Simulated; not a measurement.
# KLuS2 in the NaFeO2-type structure

Method: PBE, scalar-relativistic; no spin polarisation; PAW, 420 eV, 10×10×10 k-mesh, Gaussian smearing of 0.05 eV; PAW files: the program's generated set soft_2.

```yaml
crystal:
  lattice:
    - [1.98690, 1.14714, 7.34983]
    - [-1.98690, 1.14714, 7.34983]
    - [0.00000, -2.29427, 7.34983]
  atoms:
    - { symbol: K, position: [0.50000, 0.50000, 0.50000] }
    - { symbol: Lu, position: [0.00000, 0.00000, 0.00000] }
    - { symbol: S, position: [0.26711, 0.26711, 0.26711] }
    - { symbol: S, position: [0.73289, 0.73289, 0.73289] }
```

The start was a prototype's sites filled with these elements; the Crystallography Open Database holds the compound in this structure.

The cell has space group R-3m (read at 0.01 Å). In it the stress is -0.02, -0.02, -0.01, 0.00, 0.00, 0.00 GPa and the largest force component 0.001 eV/Å. Each change below starts from this cell, without further relaxation. Stress is in GPa, positive in compression, in the order xx, yy, zz, yz, xz, xy; energies are counted from the cell above.

**Question.** One atom was moved along a Cartesian axis, and these forces appeared. Which atom, and about how far?
```
atom  Fx (eV/Å)     Fy      Fz
  K1      0.000  0.000   0.012
 Lu2      0.000  0.000   0.227
  S3      0.000  0.000  -0.340
  S4      0.000  0.000   0.101
```

**Answer.** Atom 3 (S) is moved by 0.05 Å along z; the energy changes by 8.5 meV per cell.

**Question.** What happens when atom 4 (S) is moved by 0.12 Å along z?

**Answer.** The energy changes by 48.7 meV per cell, and the force on it along the shift is -0.807 eV/Å (−F/u = 6.72 eV/Å²). Stress: -0.71, -0.71, -1.29, 0.00, 0.00, 0.00. The gap on the mesh goes from 2.35 eV to 2.27 eV.
| atom | Fx (eV/Å) | Fy | Fz |
| --- | --- | --- | --- |
| K1 | 0.000 | 0.000 | 0.054 |
| Lu2 | 0.000 | 0.000 | 0.512 |
| S3 | 0.000 | 0.000 | 0.240 |
| S4 | 0.000 | 0.000 | -0.807 |
In a harmonic crystal the energy would rise by −½F·u = ½ × 6.72 × 0.12² eV = 48.4 meV, which matches.

**Question.** What stress follows from an engineering strain of -2 % in xz, atoms carried along?

**Answer.** 0.02, -0.01, 0.03, 0.02, 0.86, 0.25 GPa; the energy changes by 5.4 meV per cell. The gap on the mesh goes from 2.35 eV to 2.32 eV.
```tsv
atom	Fx (eV/Å)	Fy	Fz
K1	0.000	0.000	0.000
Lu2	0.000	0.000	0.000
S3	-0.103	-0.002	-0.002
S4	0.103	0.002	0.002
```
The change of the stress over the strain gives a clamped-atom stiffness of about 43 GPa for this component.
In a harmonic crystal the energy would rise by V(½Cε² − σ₀ε), with σ₀ the stress of the unstrained cell, = 5.4 meV, which matches.

**Question.** What stress follows from an engineering strain of -2 % in xy, atoms carried along?

**Answer.** -0.01, 0.00, 0.00, 0.01, 0.25, 0.73 GPa; the energy changes by 4.6 meV per cell. The gap on the mesh goes from 2.35 eV to 2.30 eV.
```tsv
atom	Fx (eV/Å)	Fy	Fz
K1	0.000	0.000	0.000
Lu2	0.000	0.000	0.000
S3	-0.025	-0.002	-0.001
S4	0.025	0.002	0.001
```
The change of the stress over the strain gives a clamped-atom stiffness of about 36 GPa for this component.
In a harmonic crystal the energy would rise by V(½Cε² − σ₀ε), with σ₀ the stress of the unstrained cell, = 4.6 meV, which matches.

**Question.** All atoms and the cell are disturbed at random:
```
CELL_PARAMETERS angstrom
1.94766 1.12625 7.28426
-2.00160 1.12239 7.29945
-0.03032 -2.29551 7.29917
ATOMIC_POSITIONS crystal
K 0.49354 0.51976 0.50246
Lu 0.99405 0.95988 0.02795
S 0.32006 0.25139 0.22147
S 0.69235 0.76897 0.74812
```
Give the energy change, the stress and the forces.

**Answer.** 428.8 meV per cell; stress 2.75, 0.74, 1.17, 2.02, 2.37, -0.03 GPa. The gap on the mesh goes from 2.35 eV to 1.85 eV.
```
atom  Fx (eV/Å)      Fy      Fz
  K1      0.102   0.087  -0.793
 Lu2      0.339   0.596   2.058
  S3     -0.953  -0.944  -0.366
  S4      0.512   0.260  -0.899
```

Kohn–Sham gaps of semilocal functionals lie under measured ones, often by a third or more. For elements this heavy, spin–orbit coupling would shift levels and gaps; it isn't included here.

Timing: 6 timed runs behind this (PBE single point; inputs of 4 atoms) took 22 to 77 s of wall time each (median 42 s), on 2 threads of Arm Neoverse V1. Launch command: `dft run input.yaml --threads 2 --pin off --max-ram 2662MiB --backend cpu --events-out ev --progress --plain --runs-dir out`. The hosts were shared, and the program was a development build.
